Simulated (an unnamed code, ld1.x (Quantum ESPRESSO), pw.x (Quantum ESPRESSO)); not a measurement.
Equation-of-state test of one TM potential (Pt)

ld1.x (Quantum ESPRESSO) 7.5 input, shortened:

```
&input
   title='Pt', zed=78., rel=1, dft='PBE', iswitch=3,
   config='[Xe] 4f14 5d9 6s1 6p0'
 /
 &inputp
   pseudotype=2, tm=.true., lloc=-2, rcloc=2.15,
   nlcc=.false.
 /
3
6S  1  0   1.00   0.00  1.85  1.85  0.0
6P  2  1   0.00   0.00  2.95  2.95  0.0
5D  3  2   9.00   0.00  1.70  1.70  0.0
 &test
   configts(1)='5d9 6s1 6p0'
 /
```

Atomic tests: cutoffs needed: 40 Ry and 70 Ry (the cutoffs (Ry, on a coarse ladder) from which the occupation-weighted sum of valence levels, in a spherical-Bessel basis at the reference potential, stays within 10 and 1 mRy of its value at 400 Ry); ghost test: no extra level below or beside the all-electron valence levels (s, p, d, f tested) (spherical-Bessel basis up to 400 Ry, 20 bohr box); largest excitation error: -86 meV (all-electron minus pseudo) for 5d7 6s0 6p0, out of 7 test configurations.

Crystal test: diamond Pt in pw.x 7.5, no spin, 8³ k-points, Fermi–Dirac smearing 0.01 Ry, cutoffs 85/340 Ry. The reference is all-electron LAPW (unnamed code) with the same functional, mesh and smearing; V0 and B0 come from Birch–Murnaghan fits to the pressures at five volumes. Errors are pseudo minus all-electron; Δ is the rms difference of the E(V) curves that follow from these fits, minima aligned, over ±6 % about the mean V0. Mesh and smearing are coarse, so the numbers serve the comparison and aren't converged zero-temperature values; the lattice is a test structure that the element need not adopt.

All-electron: a0 = 5.784 Å (V0 = 24.18 Å³/atom), B0 = 111.9 GPa.

Q: How far does the potential miss the all-electron equation of state?

A: mean pressure error (GPa): +0.88; a0 (Å): 5.799; a0 error (%): +0.26; B0 error (%): -2.2; Δ (meV/atom): 4.6. The largest radius (2.95 bohr) exceeds half the bond length (2.37 bohr), so the spheres overlap, which is one possible source of error among others.

| V (Å³/atom) | P all-electron (GPa) | P pseudo (GPa) |
| --- | --- | --- |
| 22.974 | 6.61 | 7.60 |
| 23.578 | 3.04 | 3.97 |
| 24.183 | -0.00 | 0.88 |
| 24.788 | -2.58 | -1.76 |
| 25.392 | -4.77 | -4.00 |

Q: At the middle volume, how do free energy and pressure move when the wave cutoff is lowered (ecutrho kept at four times it)?

A:

```
cutoff (Ry)  shift of F (meV/atom)  shift of P (GPa)
         38                 +229.5            -11.33
         51                  +18.1             +0.02
         68                   +6.6             -0.21
```

The run at the middle volume (29 k-points, 9 iterations) took about 28 s on one core of a shared host (Neoverse-V2, 96 threads, 742 GiB, load 42).
